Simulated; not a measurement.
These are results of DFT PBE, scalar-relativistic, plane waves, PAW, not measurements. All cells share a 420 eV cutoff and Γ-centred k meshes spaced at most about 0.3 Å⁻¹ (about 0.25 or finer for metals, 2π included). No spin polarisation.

Temperature and zero-point effects are left out.

Compare these two cells of Zn₂Cl, each relaxed at this level.

A.

```cif
data_structure
_symmetry_space_group_name_H-M 'I4_1/amd:1'
_symmetry_Int_Tables_number 141
_cell_length_a 4.1050
_cell_length_b 4.1050
_cell_length_c 18.6242
_cell_angle_alpha 90.000
_cell_angle_beta 90.000
_cell_angle_gamma 90.000
_cell_volume 313.83
loop_
_atom_site_label
_atom_site_type_symbol
_atom_site_symmetry_multiplicity
_atom_site_Wyckoff_symbol
_atom_site_fract_x
_atom_site_fract_y
_atom_site_fract_z
_atom_site_occupancy
Zn1 Zn 8 e 0.00000 0.00000 0.34012 1
Cl1 Cl 4 a 0.00000 0.00000 0.00000 1
```

B.

```cif
data_structure
_symmetry_space_group_name_H-M 'P-3m1'
_symmetry_Int_Tables_number 164
_cell_length_a 3.6401
_cell_length_b 3.6401
_cell_length_c 5.2434
_cell_angle_alpha 90.000
_cell_angle_beta 90.000
_cell_angle_gamma 120.000
_cell_volume 60.17
loop_
_atom_site_label
_atom_site_type_symbol
_atom_site_symmetry_multiplicity
_atom_site_Wyckoff_symbol
_atom_site_fract_x
_atom_site_fract_y
_atom_site_fract_z
_atom_site_occupancy
Zn1 Zn 2 d 0.33333 0.66667 0.36037 1
Cl1 Cl 1 a 0.00000 0.00000 0.00000 1
```

Question: Which would you expect to be lower, and how large is the difference?

Answer: A is lower, by 20 meV/atom. A has space group I4_1/amd (No. 141), 26.2 Å³/atom and no gap on its mesh; B has space group P-3m1 (No. 164), 20.1 Å³/atom and no gap. Counting Cl atoms around Zn (those within 1.25 times the shortest such distance or 1.15 times the sum of covalent radii; the shortest distance is added where it is long for a bond), A has Zn 2 from 2.7 Å and B has Zn 3 from 2.8 Å. The lower one is the more open, so pressure narrows the difference. In A, Zn is surrounded by 2 Zn at 2.43 Å and 2 Cl at 2.65 Å; Cl is surrounded by 4 Zn at 2.65 Å. In B, Zn has 3 Zn at 2.56 Å and 3 Cl at 2.83 Å; around Cl lie 6 Zn at 2.83 Å. Both come from invented guesses. The lowest form computed isn't among them: it has space group P222_1 (No. 17), 21.0 Å³/atom and lies 52 meV/atom below the best shown.

The k mesh leaves some 4 meV/atom of noise in the energy of each metallic cell. In P-3m1 an odd number of electrons in the primitive cell allows no gap without spin; a larger cell or a magnetic state could open one. Cells relaxed within their symmetry can be saddle points. Some types were kept out of the candidates beforehand, so the set may lack a known form.
